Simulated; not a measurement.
Computed with DFT PBE, scalar-relativistic, plane waves, PAW. Settings: cutoff 420 eV, Γ-centred meshes spaced at most about 0.3 Å⁻¹ (2π included), Gaussian smearing. No spin polarisation.

These are static total energies at zero pressure.

Two relaxed structures of ScAgC4N4:

1. Space group P-43m (No. 215), cubic, a = 6.252 Å. Sc has 4 N at 2.08 Å; Ag has 4 C at 2.16 Å; around C lie 1 N at 1.18 Å and 1 Ag at 2.16 Å; around N lie 1 C at 1.18 Å and 1 Sc at 2.08 Å.

2. Space group Cmmm (No. 65), orthorhombic, a = 7.665 Å, b = 8.362 Å, c = 7.909 Å. Around Sc lie 4 C at 2.25 Å; Ag has 4 N at 2.34 Å; around C lie 1 N at 1.17 Å and 1 Sc at 2.25 Å; around N lie 1 C at 1.17 Å and 1 Ag at 2.34 Å.

Question: Which is lower in energy, and by how much?

Answer: Cell 1 is lower, by 0.33 eV/atom. Cell 1 has space group P-43m (No. 215), 24.4 Å³/atom and a gap of 2.73 eV on its mesh; cell 2 has space group Cmmm (No. 65), 25.3 Å³/atom and a gap of 0.45 eV. The shortest distance is 1.18 Å (C–N) in cell 1 and 1.17 Å (C–N) in cell 2. Even the lower one lies +0.11 eV/atom against the reference forms of the elements (uncorrected), a margin that errors in the energy of the gaseous reference can exceed. Both come from invented guesses.

No dispersion correction is applied, so the spacing and binding between layers, chains or molecules are poorly described (Cmmm), and this can change margins and order among such cells. Kohn–Sham gaps at this level usually fall short of measured ones. Cells relaxed within their symmetry can be saddle points.
